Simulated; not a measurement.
Theory: DFT PBE, scalar-relativistic, plane waves, PAW. All cells share a 420 eV cutoff and Γ-centred k meshes spaced about 0.3 Å⁻¹ or finer (0.25 for metals, 2π included). Collinear spin where magnetic atoms keep a moment.

All energies are static (0 K, no zero-point motion).

Two forms of VSnTe₃ were relaxed alike.

A. (ferromagnetic moments up to 1.7 μB)

```
CELL_PARAMETERS angstrom
4.01153 0.00000 0.00000
-2.00577 3.47409 0.00000
0.00000 0.00000 10.90315
ATOMIC_POSITIONS crystal
V 0.33333 0.66667 0.15457
Sn 0.00000 0.00000 0.53577
Te 0.00000 0.00000 0.01873
Te 0.66667 0.33333 0.29938
Te 0.33333 0.66667 0.69655
```

B. (ferromagnetic moments up to 2.0 μB)

```
CELL_PARAMETERS angstrom
3.77480 -6.49628 0.00000
3.77480 6.49628 0.00000
-3.24948 0.00000 6.24915
ATOMIC_POSITIONS crystal
V 0.66834 0.33166 0.00000
V 0.33166 0.66834 0.00000
Sn 0.88058 0.88058 0.73020
Sn 0.11941 0.11941 0.26980
Te 0.89581 0.50964 0.76436
Te 0.50964 0.89581 0.76436
Te 0.28682 0.28682 0.75490
Te 0.49036 0.10419 0.23564
Te 0.10419 0.49036 0.23564
Te 0.71318 0.71318 0.24510
```

**Question.** Which would you expect to be lower, and how large is the difference?

**Answer.** A is lower, by 49 meV/atom. A has space group P3m1 (No. 156), 30.4 Å³/atom and no gap on its mesh; B has space group C2/m (No. 12), 30.6 Å³/atom and no gap. Counting Te atoms around Sn and V (those within 1.25 times the shortest such distance or 1.15 times the sum of covalent radii; a plus sign parts nearer from farther groups), A has V 6, Sn 3+3 and B has V 6, Sn 4. Both come from trial cells of a structure search.

Weakly bound directions are ill-defined at this level, which has no dispersion term (P3m1), and this can change margins and order among such cells. These runs have no spin–orbit coupling, which can matter for Te. Another magnetic order may lie lower. A has imaginary phonons (to 74i cm⁻¹ on its k mesh, which matters in a metal), so it may be a saddle point. Other cells relaxed within their symmetry can be saddle points.

Wall times, where recorded: PBE cell relaxation (2 runs, 5 to 10 atoms), 4.1 to 18 min each on one thread; PBE phonon run, 21 min on 3 threads. They ran on Intel Xeon 6975P-C (Granite Rapids). Launch command of the longest: `dft run input.yaml --threads 3 --pin off --max-ram 7680MiB --backend cpu --events-out ev --progress --plain --runs-dir out`. Each time covers all that its run computed. The hosts were shared, so the times are rough. The program was a development build.
